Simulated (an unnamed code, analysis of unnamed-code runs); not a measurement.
# TiO2(010): segregation of V_O

Question: does neutral V_O prefer the (010) surface of TiO2 or the inside, and by how much? The same defect is put at one site in each of several layers from the top towards the middle of one slab. Model: a cell of 96 host atoms with 1 O taken out.

Main program and level: unnamed code; plane-wave PAW DFT, PBEsol; a slab with vacuum, neutral defects.

## (1) The starting structure

The cell holds 95 atoms: 32 Ti and 63 O. Its edges and angles: a = 9.091 Å, b = 11.039 Å, c = 22.000 Å, α = 90.0°, β = 90.0°, γ = 90.0°. It derives from TiO2 (space group Pbcn), repeated 2×2×1. Vacuum lies along c. Nearest the centre at fractional (0.371, 0.544, 0.701): Ti31 at 1.80 Å, Ti6 at 1.87 Å, O93 at 2.66 Å, O19 at 2.72 Å, O17 at 2.76 Å, O41 at 2.76 Å, O46 at 2.83 Å, O45 at 2.89 Å.

The cell's shortest repeat is 9.1 Å.

## (2) The clean slab

The slab is cut stoichiometric, symmetric and without a dipole, at the in-plane lattice of the database's bulk structure, and all its atoms relax. Miller indices refer to pymatgen's conventional standard cell, whose axes can be ordered otherwise than in the space-group symbol.

The input, slab/input.yaml:

```yaml
crystal:
  lattice:
    - [4.54535, 0.0, 0.0]
    - [0.0, 5.519619, 0.0]
    - [0.0, 0.0, 22.0]
  atoms:
    - { symbol: Ti, position: [0.5, 0.6729909, 0.332641] }
    - { symbol: Ti, position: [1.0, 0.8270091, 0.4442137] }
    - { symbol: Ti, position: [0.5, 0.3270091, 0.4442137] }
    - { symbol: Ti, position: [1.0, 0.1729909, 0.332641] }
    - { symbol: Ti, position: [0.5, 0.6729909, 0.5557863] }
    - { symbol: Ti, position: [1.0, 0.8270091, 0.667359] }
    - { symbol: Ti, position: [0.5, 0.3270091, 0.667359] }
    - { symbol: Ti, position: [1.0, 0.1729909, 0.5557863] }
    - { symbol: O, position: [0.7285494, 0.6182754, 0.4818469] }
    - { symbol: O, position: [0.2285494, 0.8817246, 0.2950078] }
    - { symbol: O, position: [0.7714506, 0.8817246, 0.3702743] }
    - { symbol: O, position: [0.2714506, 0.6182754, 0.4065804] }
    - { symbol: O, position: [0.7285494, 0.3817246, 0.3702743] }
    - { symbol: O, position: [0.2285494, 0.1182754, 0.4065804] }
    - { symbol: O, position: [0.7714506, 0.1182754, 0.4818469] }
    - { symbol: O, position: [0.2714506, 0.3817246, 0.2950078] }
    - { symbol: O, position: [0.7285494, 0.6182754, 0.7049922] }
    - { symbol: O, position: [0.2285494, 0.8817246, 0.5181531] }
    - { symbol: O, position: [0.7714506, 0.8817246, 0.5934196] }
    - { symbol: O, position: [0.2714506, 0.6182754, 0.6297257] }
    - { symbol: O, position: [0.7285494, 0.3817246, 0.5934196] }
    - { symbol: O, position: [0.2285494, 0.1182754, 0.6297257] }
    - { symbol: O, position: [0.7714506, 0.1182754, 0.7049922] }
    - { symbol: O, position: [0.2714506, 0.3817246, 0.5181531] }
basis:
  ecutwfc: 420
  xc_grid: 2
hamiltonian:
  xc: pbesol
  pseudopotentials: { kind: paw, paw: { folder: soft_1 }, xc_functional: pbe }
kpoints:
  mp_grid: { grid: [2, 2, 1] }
scf:
  occupations: { method: fermi_dirac, width: 0.01 }
  max_iter: 100
relax:
  f_tol: 0.01
  max_steps: 100
  random_displacement: { amplitude: 0.03, seed: 697 }
output:
  forces: true
  eigenvalues: true
```

Run with:

```bash
$ dft run input.yaml --threads 32 --pin off --max-ram 84787MiB --backend cuda --events-out ev --progress --plain --runs-dir out --max-vram 78GiB
```

Numbers of over 12 decimals in the logs are rounded to 6 here.

Output:

```text
[...]
Engine: dft, aarch64-unknown-linux-gnu
[...]
Pseudopotential: Ti, paw, valence charge 12, recommended cutoff 420 eV (normal), soft_1/Ti.paw
Pseudopotential: O, paw, valence charge 6, recommended cutoff 420 eV (normal), soft_1/O.paw
Functional definition: PBEsol
[...]
Crystal: 24 atoms, lattice volume = 551.949 Å³
Basis set: ecut = 420 eV, 10777 PW (Γ), exchange–correlation on 64×80×300 points (8 copies of the dense FFT grid, shifted against one another)
Bands: 120, of which v1, the nominal top of the filled ones, is band 96 counted from 1 (95 counted from 0)
[...]
k-points: 4
[...]
Functional: x = pbesol(κ = 0.804, μ = 0.123457), c = pbesol(β = 0.046)
[...]
SCF 1 converged in 15 iterations: F = -28792.560136 eV  dr2 = 2.05e-6
[...]
relax step   1: F+E_penalty+E_count = -28792.56013646 eV  Δ(F+E_penalty+E_count) = +0.000e0 eV  max|allowed force component| = 3.909e0 eV/Å  Δτ_max = 0.0000 Å  (15 SCF iters, dr2 threshold 2.50e-6 eV, [...]
[...]
SCF 2 converged in 8 iterations: F = -28794.140874 eV  dr2 = 4.13e-5
relax step   2: F+E_penalty+E_count = -28794.14087417 eV  Δ(F+E_penalty+E_count) = -1.581e0 eV  max|allowed force component| = 1.950e0 eV/Å  Δτ_max = 0.1627 Å  (8 SCF iters, dr2 threshold 1.00e-4 eV,  [...]
[...]
SCF 8 converged in 3 iterations: F = -28794.964757 eV  dr2 = 1.34e-8
[...]
SCF converged after 3 iterations
[...]
--- Relaxed structure (8 steps of the walk, 8 accepted, 0 SCFs on fresh bases) ---
[...]
```

It took 3.9 s on 1 × NVIDIA GB200 with 32 threads of Arm Neoverse V2, shared host; peak memory 1.2 GiB; 16 s of CPU time.

The steps of the relaxation:

```csv
step,energy less that of the first step (eV),largest force component (eV/Å)
1,0.0000,3.9087
2,-1.5807,1.9505
3,-2.2948,0.6777
4,-2.3711,0.4842
5,-2.3994,0.0763
6,-2.4037,0.0414
7,-2.4046,0.0069
8,-2.4046,0.0069
```

The atoms that moved most (Å, from the sites as typed, ahead of the random displacement, the mean shift of all atoms taken out):

```csv
atom,dx,dy,dz,length
Ti4,0.260,-0.025,0.080,0.273
Ti7,0.259,0.025,-0.080,0.272
Ti6,-0.259,0.024,-0.079,0.272
Ti1,-0.259,-0.025,0.079,0.272
O10,0.126,0.170,0.072,0.224
O23,-0.126,-0.170,-0.072,0.223
O17,0.126,-0.170,-0.072,0.223
O16,-0.126,0.170,0.072,0.223
```

The relaxed structure:

```xyz
24
Lattice="4.5454 0.0000 0.0000 0.0000 5.5196 0.0000 0.0000 0.0000 22.0000" Properties=species:S:1:pos:R:3
Ti    2.0106    3.6929    7.3913
Ti    4.3737    4.6213    9.7279
Ti    2.4390    1.8615    9.7276
Ti    4.8021    0.9330    7.3916
Ti    2.1011    3.6649   12.2595
Ti    4.2832    4.5920   14.5964
Ti    2.5292    1.8327   14.5962
Ti    4.7117    0.9053   12.2600
O     3.2852    3.4228   10.5928
O     1.1622    5.0400    6.5561
O     3.5383    4.8532    8.0874
O     1.2094    3.4910    8.9944
O     3.2742    2.0933    8.0871
O     1.0577    0.7311    8.9948
O     3.5268    0.6630   10.5925
O     1.1052    2.2798    6.5561
O     3.4342    3.2457   15.4320
O     1.0124    4.8631   11.3951
O     3.4820    4.7946   12.9933
O     1.2654    3.4327   13.9004
O     3.3302    2.0350   12.9930
O     1.0017    0.6730   13.9006
O     3.3781    0.4862   15.4314
O     1.2542    2.1034   11.3949
```

With the common shift taken out, atoms move by up to 0.27 Å from the bulk-cut sites, and by up to 0.08 Å along the normal.

On a dense mesh the slab's energy differs by 3 meV an atom, so the sampling is kept; the layers are compared at one sampling, where most of this error should cancel, which was not tested.

## (3) Does the supercell reconstruct?

The clean supercell is relaxed from displaced atoms, since a reconstruction that only the larger cell allows would otherwise be counted to the defect.

The input, pristine.relax/input.yaml:

```yaml
crystal:
  lattice:
    - [9.0907, 0.0, 0.0]
    - [0.0, 11.039238, 0.0]
    - [0.0, 0.0, 22.0]
  atoms:
    - { symbol: Ti, position: [0.22117122, 0.33452316, 0.33596785] }
    - { symbol: Ti, position: [0.48111921, 0.4186208, 0.44217644] }
    - { symbol: Ti, position: [0.26829359, 0.1686229, 0.44216313] }
    - { symbol: Ti, position: [0.52824366, 0.08451955, 0.33598005] }
[... 86 atom lines left out ...]
    - { symbol: O, position: [0.88302706, 0.93432375, 0.59060251] }
    - { symbol: O, position: [0.63920035, 0.81095395, 0.63183501] }
    - { symbol: O, position: [0.86633315, 0.68434452, 0.5905914] }
    - { symbol: O, position: [0.61018806, 0.5609661, 0.6318433] }
    - { symbol: O, position: [0.8716049, 0.54404173, 0.70142753] }
    - { symbol: O, position: [0.63796814, 0.69054084, 0.51795209] }
basis:
  ecutwfc: 420
  xc_grid: 2
hamiltonian:
  xc: pbesol
  pseudopotentials: { kind: paw, paw: { folder: soft_1 }, xc_functional: pbe }
kpoints:
  mp_grid: { grid: [1, 1, 1] }
scf:
  occupations: { method: fermi_dirac, width: 0.01 }
  max_iter: 80
output:
  forces: true
relax:
  f_tol: 0.015
  max_steps: 80
  random_displacement: { amplitude: 0.05, seed: 706 }
```

Output:

```text
[...]
Crystal: 96 atoms, lattice volume = 2207.797 Å³
Basis set: ecut = 420 eV, 43131 PW (Γ), exchange–correlation on 128×150×300 points (8 copies of the dense FFT grid, shifted against one another)
Bands: 480, of which v1, the nominal top of the filled ones, is band 384 counted from 1 (383 counted from 0)
[...]
k-points: 1
[...]
relax step   1: F+E_penalty+E_count = -115177.99315018 eV  Δ(F+E_penalty+E_count) = +0.000e0 eV  max|allowed force component| = 2.582e0 eV/Å  Δτ_max = 0.0000 Å  (13 SCF iters, dr2 threshold 5.63e-6 eV [...]
[...]
SCF iter   2: F=—  HF=-115179.422514 eV  |F-HF|=—  |Δ(HF+E_count)|=   2.24e-1  Δρ=2.88e-3  dr2=1.98e-1  ethr=1.38e-4  ⟨swp⟩=10.0  Hψ=726  notcnv=0  defer=76
[...]
SCF iter   7: F=-115179.364799 eV  HF=-115179.364795 eV  |F-HF|=3.52e-6  |Δ(HF+E_count)|=   3.23e-7  Δρ=5.05e-5  dr2=5.08e-5  ethr=1.30e-8  ⟨swp⟩=3.0  Hψ=1719  notcnv=0
SCF 2 converged in 7 iterations: F = -115179.364799 eV  dr2 = 5.08e-5
[...]
SCF 5 converged in 8 iterations: F = -115179.859261 eV  dr2 = 5.02e-8
[...]
relax step   5: F+E_penalty+E_count = -115179.85926054 eV  Δ(F+E_penalty+E_count) = -1.038e-3 eV  max|allowed force component| = 9.539e-3 eV/Å  Δτ_max = 0.0066 Å  (8 SCF iters, accepted)
[...]
SCF converged after 8 iterations
[...]
```

Elapsed: 4.9 s, on 1 × NVIDIA GB200 with 32 threads; peak memory 1.4 GiB.

Atoms end at most 0.01 Å from the small cell's positions, so the small cell's structure is at least a local minimum.

## (4) The defect, layer by layer

Each layer's defect is relaxed from random displacements, at more than one total moment, because the electrons or holes left behind may pair or not. Layer 1 is shown in full.

The input, layer1_M0.relax/input.yaml:

```yaml
crystal:
  lattice:
    - [9.0907, 0.0, 0.0]
    - [0.0, 11.039238, 0.0]
    - [0.0, 0.0, 22.0]
  atoms:
    - { symbol: Ti, position: [0.22115196, 0.33438044, 0.33596259] }
    - { symbol: Ti, position: [0.48101953, 0.41867585, 0.44219163] }
[... 2 atom lines left out ...]
    - { symbol: Ti, position: [0.23102156, 0.33190135, 0.55726373] }
    - { symbol: Ti, position: [0.47104164, 0.41627447, 0.66348523] }
    - { symbol: Ti, position: [0.27834535, 0.16620063, 0.66346689] }
[... 1 atom line left out ...]
    - { symbol: O, position: [0.36141858, 0.31000157, 0.48150906] }
[... 7 atom lines left out ...]
    - { symbol: O, position: [0.37815819, 0.29388783, 0.7014365] }
    - { symbol: O, position: [0.11141423, 0.44053799, 0.5179229] }
    - { symbol: O, position: [0.38303269, 0.43428643, 0.59061257] }
    - { symbol: O, position: [0.13934013, 0.31079472, 0.63186785] }
    - { symbol: O, position: [0.36640871, 0.18427587, 0.5906188] }
    - { symbol: O, position: [0.11009567, 0.06077449, 0.63187267] }
    - { symbol: O, position: [0.37136713, 0.04392304, 0.70145768] }
    - { symbol: O, position: [0.13797725, 0.19053321, 0.51797525] }
[... 2 atom lines left out ...]
    - { symbol: Ti, position: [0.26832932, 0.66865224, 0.44217879] }
[... 1 atom line left out ...]
    - { symbol: Ti, position: [0.23103178, 0.831906, 0.55725926] }
    - { symbol: Ti, position: [0.4711304, 0.91618731, 0.66347588] }
    - { symbol: Ti, position: [0.27826086, 0.66624891, 0.66345822] }
    - { symbol: Ti, position: [0.51839784, 0.58187495, 0.5572865] }
    - { symbol: O, position: [0.36142146, 0.81003625, 0.48148965] }
[... 5 atom lines left out ...]
    - { symbol: O, position: [0.38793548, 0.56001303, 0.48149629] }
[... 1 atom line left out ...]
    - { symbol: O, position: [0.37815418, 0.79386804, 0.7014522] }
[... 1 atom line left out ...]
    - { symbol: O, position: [0.38308449, 0.93423647, 0.59060813] }
    - { symbol: O, position: [0.13930717, 0.8107515, 0.631867] }
    - { symbol: O, position: [0.36637624, 0.68426034, 0.59060418] }
    - { symbol: O, position: [0.11010827, 0.560777, 0.63179778] }
    - { symbol: O, position: [0.1380043, 0.69053951, 0.51796644] }
[... 4 atom lines left out ...]
    - { symbol: Ti, position: [0.73108224, 0.33187591, 0.55728641] }
    - { symbol: Ti, position: [0.971126, 0.41616498, 0.66347735] }
    - { symbol: Ti, position: [0.7782849, 0.16624505, 0.663482] }
[... 9 atom lines left out ...]
    - { symbol: O, position: [0.8782029, 0.29388292, 0.7014898] }
    - { symbol: O, position: [0.61142569, 0.44052973, 0.51798355] }
    - { symbol: O, position: [0.8830911, 0.43422422, 0.59058683] }
    - { symbol: O, position: [0.63934689, 0.31080498, 0.63187912] }
[... 1 atom line left out ...]
    - { symbol: O, position: [0.61013986, 0.06075591, 0.63184229] }
[... 1 atom line left out ...]
    - { symbol: O, position: [0.63804375, 0.19055965, 0.51796775] }
[... 4 atom lines left out ...]
    - { symbol: Ti, position: [0.73099626, 0.83186513, 0.55725433] }
    - { symbol: Ti, position: [0.97110878, 0.91621285, 0.66346617] }
    - { symbol: Ti, position: [0.77837105, 0.66618554, 0.6634705] }
    - { symbol: Ti, position: [1.01832368, 0.58184063, 0.55724306] }
[... 8 atom lines left out ...]
    - { symbol: O, position: [0.87811708, 0.79391026, 0.70144973] }
[... 2 atom lines left out ...]
    - { symbol: O, position: [0.63930677, 0.8107909, 0.6318521] }
    - { symbol: O, position: [0.86635303, 0.68427075, 0.59060625] }
    - { symbol: O, position: [0.61005153, 0.56082482, 0.63190735] }
    - { symbol: O, position: [0.87144379, 0.54389348, 0.70143918] }
    - { symbol: O, position: [0.6379168, 0.69055191, 0.51794914] }
basis:
  ecutwfc: 420
  xc_grid: 2
hamiltonian:
  xc: pbesol
  pseudopotentials: { kind: paw, paw: { folder: soft_1 }, xc_functional: pbe }
kpoints:
  mp_grid: { grid: [1, 1, 1] }
scf:
  occupations: { method: fermi_dirac, width: 0.01 }
  max_iter: 100
output:
  forces: true
relax:
  f_tol: 0.03
  max_steps: 90
  random_displacement: { amplitude: 0.05, seed: 698 }
```

Output:

```text
[... repeated set-up lines and file paths are left out, and long positions are rounded to six places ...]
[...]
Crystal: 95 atoms, lattice volume = 2207.797 Å³
Basis set: ecut = 420 eV, 43131 PW (Γ), exchange–correlation on 128×150×300 points (8 copies of the dense FFT grid, shifted against one another)
Bands: 476, of which v1, the nominal top of the filled ones, is band 381 counted from 1 (380 counted from 0)
[...]
k-points: 1
[...]
SCF 1 converged in 21 iterations: F = -114613.971829 eV  dr2 = 2.19e-5
[...]
relax step   1: F+E_penalty+E_count = -114613.97182927 eV  Δ(F+E_penalty+E_count) = +0.000e0 eV  max|allowed force component| = 2.210e0 eV/Å  Δτ_max = 0.0000 Å  (21 SCF iters, dr2 threshold 2.25e-5 eV [...]
[...]
relax step   9: F+E_penalty+E_count = -114617.09532227 eV  Δ(F+E_penalty+E_count) = -7.618e-2 eV  max|allowed force component| = 2.269e-1 eV/Å  Δτ_max = 0.0584 Å  (12 SCF iters, dr2 threshold 1.99e-5  [...]
[...]
relax step  14: F+E_penalty+E_count = -114617.14029767 eV  Δ(F+E_penalty+E_count) = -3.652e-3 eV  max|allowed force component| = 2.602e-2 eV/Å  Δτ_max = 0.0116 Å  (11 SCF iters, accepted)
[...]
```

Elapsed: 14 s, on 1 × NVIDIA GB200 with 32 threads; peak memory 1.5 GiB.

Step by step:

```csv
step,energy less that of the first step (eV),largest force component (eV/Å)
1,0.0000,2.2099
2,-1.5739,1.2160
3,-2.4942,0.8286
4,-2.7443,1.2312
5,-2.8357,0.8420
6,-3.0283,0.3145
7,-2.6071,0.5792
8,-3.0473,0.3779
9,-3.1235,0.2269
10,-3.0707,0.4983
11,-3.1605,0.1042
12,-3.1648,0.1110
13,-3.1492,0.1190
14,-3.1685,0.0260
```

Relaxation steps 7, 10, 13 were tried and not accepted.

The atoms that moved most (Å, from the sites as typed, ahead of the random displacement, the mean shift of all atoms taken out):

```csv
atom,dx,dy,dz,length
Ti31,-0.323,0.347,-0.175,0.506
Ti6,0.249,-0.227,-0.233,0.410
O93,-0.188,-0.073,0.263,0.332
O44,-0.107,0.203,0.122,0.260
Ti52,0.127,-0.020,-0.169,0.213
O67,0.047,-0.148,-0.090,0.180
O17,0.031,0.172,0.022,0.176
Ti77,-0.132,0.009,0.072,0.150
```

The atoms nearest to the centre after the run:

```csv
atom,distance (Å)
Ti6,2.272
Ti31,2.298
O93,2.364
O17,2.584
O41,2.690
O19,2.734
O46,2.777
O45,2.923
```

(Part 1 of 2 ends here.)

[Logs are printed without paths, hosts, clocks, repeated set-up lines and the standing remarks that a program may print on its own settings, such as how far it seeks lower states.]

[Hosts, paths, dates, database ids (printed as entryN), source tags and the programs' standing remarks are cut or masked in the printed files.]

[Maps of the electrostatic potential energy from the unnamed code leave out the sawtooth potential of an applied field or a dipole correction, so their vacuum need not be flat.]
